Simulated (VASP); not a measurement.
Crystal: Lu2Se3.

```xyz
5
Lattice="4.0506 0.0000 0.0000 -2.0253 3.5079 0.0000 0.0000 0.0000 10.6052" Properties=species:S:1:pos:R:3 pbc="T T T"
Lu    2.0253    1.1693    1.8579
Lu    0.0000    2.3386    8.7473
Se    2.0253    1.1693    7.3811
Se    0.0000    2.3386    3.2241
Se    0.0000    0.0000    0.0000
```

The cell was built by a generator and needn't be a form met in nature.

Base run:

```yaml
Program: VASP 6.6.1
Functional: BLYP
Potentials_or_basis: VASP PAW PBE potentials, release 64 (Lu, Se)
Cutoff: 520 eV
k_mesh: 6 × 6 × 3
Occupations: fermi-dirac, width 0.05 eV
Spin: no spin polarisation
```

Its results: band gap on the k mesh 2.00 eV, indirect (least direct gap 2.64 eV); pressure 2.8 GPa; largest force 0.233 eV/Å.

Q: After a change of settings the same cell gave: band gap on the k mesh 1.88 eV, indirect (least direct gap 2.49 eV); pressure -1.9 GPa; largest force 0.249 eV/Å. Which change was it?
A. functional from BLYP to r2SCAN
B. functional from BLYP to RPBE
C. functional from BLYP to PW91
D. functional from BLYP to AM05

A: D.

AM05 binds more tightly than BLYP, so the same cell stands under less pressure.

Caveats: the PAW data sets were made with another functional, which shifts forces and pressure a little; spin-orbit coupling is left out, which moves the levels of the heavy elements; this functional lacks dispersion, which binds the layers, so the pressure and a relaxed spacing across them are unreliable.

Runs at the PBE level aren't shown here.

Time and hardware: 9 timed runs behind this (inputs of 5 atoms) took 9.3 to 33 min of wall time each (median 9.6 min), on one MPI rank of Intel Xeon Platinum 8488C (Sapphire Rapids). For example: PW91 band structure, 9.3 min; BLYP band structure, 9.5 min; AM05 band structure, 9.6 min; RPBE band structure, 9.7 min; r2SCAN band structure, 33 min; SCAN band structure, 33 min. Each time covers all that its run computed. The hosts were shared, so the times are rough.
